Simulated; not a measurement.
Theory: DFT PBE, scalar-relativistic, plane waves, PAW. All cells share a 420 eV cutoff and Γ-centred k meshes spaced at most about 0.3 Å⁻¹ (about 0.25 or finer for metals, 2π included). No spin polarisation.

Each guess is relaxed in cell and atoms at zero pressure, on a coarse mesh first where it starts far from rest and then on a converged one. The steps can't lower the symmetry of the start, but it can rise. Energies are static (0 K, no zero-point motion).

Two unrelaxed guesses for H3Rh:

Guess 1.

```xyz
4
Lattice="3.7787 0.0000 0.0000 0.0000 3.7787 0.0000 0.0000 0.0000 2.6556" Properties=species:S:1:pos:R:3 pbc="T T T"
H     1.8893    1.8893    0.0000
H     1.8893    0.0000    1.3278
H     0.0000    1.8893    1.3278
Rh    0.0000    0.0000    0.0000
```

Guess 2.

```xyz
4
Lattice="3.2522 0.0000 0.0000 0.0000 3.2522 0.0000 0.0000 0.0000 3.2522" Properties=species:S:1:pos:R:3 pbc="T T T"
H     0.0000    1.6261    1.6261
H     1.6261    0.0000    1.6261
H     1.6261    1.6261    0.0000
Rh    1.6261    1.6261    1.6261
```

Question: Do they relax into the same structure? If not, which is lower?

Answer: No. Guess 1 ends lower, by 57 meV/atom. Guess 1: P4/mmm at 9.5 Å³/atom → Pm-3m (Cu3Au (L1_2) type) at 5.7 Å³/atom; Guess 2: Pm-3m at 8.6 Å³/atom → Pm-3m (anti-ReO3 type) at 9.2 Å³/atom. Counting H atoms around Rh (those within 1.25 times the shortest such distance or 1.15 times the sum of covalent radii), the end of guess 1 has Rh 12 and the end of guess 2 has Rh 6. End of guess 1. Conventional cell: a = 2.836 Å. Around H lie 4 Rh at 2.01 Å and 8 H at 2.01 Å; Rh has 12 H at 2.01 Å. End of guess 2. Conventional cell: a = 3.325 Å. H has 2 Rh at 1.66 Å; around Rh lie 6 H at 1.66 Å.

Ends held by symmetry can be saddle points. Even the lowest of the cells shown lies +0.22 eV/atom against the elements. With hydrogen, zero-point motion can shift such differences by 10 meV/atom or more. Some structure types and database cells were kept out of the candidates from the start, so a known form may be missing.
